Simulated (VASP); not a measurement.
The system is TiI2.

```xyz
3
Lattice="0.0000 3.6670 3.6670 3.6670 0.0000 3.6670 3.6670 3.6670 0.0000" Properties=species:S:1:pos:R:3 pbc="T T T"
Ti    0.0000    0.0000    0.0000
I     1.8335    1.8335    1.8335
I     5.5006    5.5006    5.5006
```

The cell comes from a database or a generator and needn't be the stable form of this composition.

```yaml
Program: VASP 6.6.1
Task: relaxation of cell and atoms
Functional: PBE
Dispersion: D4
Potentials_or_basis: VASP PAW PBE potentials, release 64 (Ti_sv, I)
Cutoff: 600 eV
k_mesh: 6 × 6 × 6
Occupations: fermi-dirac, width 0.05 eV
Spin: no spin polarisation
```

At the start: pressure -4.2 GPa; volume 32.87 Å³/atom.

Problem. Where does the relaxation end?

Solution. Over 3 steps the energy falls by 61.2 meV/atom and the volume is 28.82 Å³/atom (-12.3 %); space group Fm-3m (No. 225, to 0.05 Å).

The path:
```
step  energy change (eV)  largest force (eV/Å)  pressure (GPa)  volume (Å³)
   1              0.0000                0.0000           -4.24        98.62
   2             -0.1836                0.0000           -0.13        86.71
   3             -0.1837                0.0000           -0.01        86.47
```

Final structure:
```
Ti I
1.0
     0.00000    3.50977    3.50977
     3.50977    0.00000    3.50977
     3.50977    3.50977    0.00000
Ti I
1 2
Cartesian
  0.0000 0.0000 0.0000
  1.7549 1.7549 1.7549
  5.2647 5.2647 5.2647
```

Caveat: pairwise dispersion overbinds metals, which lowers pressure and volume.

The PBE+D4 cell relaxation behind this (3 atoms in its input) needed 48 s of wall time on one MPI rank of Intel Xeon 6975P-C (Granite Rapids). Launch command: `mpirun -np 1 vasp_std > vasp.out`. The host was shared with other jobs.
